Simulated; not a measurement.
The elements of this relaxed trial crystal are hidden behind letters.

```
lattice vectors (Å)
   3.6807    2.1251    6.1062
  -3.6807    2.1251    6.1062
   0.0000   -4.2502    6.1062
fractional positions
X 0.5000 0.5000 0.0000
X 0.5000 0.0000 0.5000
X 0.0000 0.5000 0.5000
Z 0.5000 0.5000 0.5000
Q 0.7491 0.7491 0.2604
Q 0.7449 0.7449 0.7449
Q 0.7491 0.2604 0.7491
Q 0.2604 0.7491 0.7491
Q 0.2509 0.2509 0.7396
Q 0.2551 0.2551 0.2551
Q 0.2509 0.7396 0.2509
Q 0.7396 0.2509 0.2509
```

All numbers below come from an electronic-structure code, DFT PBE, scalar-relativistic, plane waves, PAW. Settings of the last relaxation (12-atom cell): 420 eV, 6×6×6 k points, Gaussian smearing of 0.10 eV, no spin polarisation.

```
Space group                               : R-3m (No. 166)
Conventional cell                         : a = 7.361 Å, c = 18.319 Å
Volume per atom                           : 23.88 Å³
Density                                   : 5.28 g/cm³
Formation energy                          : −1.22 eV/atom
Gap on the 6×6×6 mesh of the 12-atom cell : 0 eV (the bands meet within 0.015 eV)
```

Energies are uncorrected and count from the elements' standard states at the same level.

Task: X is a d-block element of period 6, Z is a p-block element of period 5 and Q is a p-block element of period 3. Which elements are they?

Result: X = Hf, Z = Sn, Q = S, so the formula is Hf3SnS8. Density times volume gives a mean mass of 5.28 × 23.88/1.6605 = 75.9 u per atom, and this set has 75.9 u. Hf has 6 S at 2.56–2.57 Å; Sn is surrounded by 6 S at 2.61 Å; around S on a site of symmetry m lie 2 Hf at 2.57 Å and 1 Sn at 2.61 Å; 1 more site not described. Other sets within the hints have nearly the same mass, so mass alone doesn't settle it; this one was computed.

These runs have no spin–orbit coupling, which can matter for Hf. The zero gap may come from the functional, which often closes small gaps. Symmetry constrained the relaxation, so the result can be a saddle point. Another cell of Hf3SnS8 relaxed alike, in P3m1, lies 56 meV/atom lower, so this cell isn't the stable form at this level.

Wall times with 12 atoms in the input, where recorded: PBE single point, 53 s; PBE cell relaxation (2 runs), 9.6 to 12 min each. They ran on one thread of Intel Xeon at 2.5 GHz (Skylake/Cascade Lake). Launch command: `dft run input.yaml --threads 1 --pin off --max-ram 2560MiB --backend cpu --events-out ev --progress --plain --runs-dir out`. This isn't a like-for-like benchmark. The hosts were shared, so the times are rough. The program was a development build.
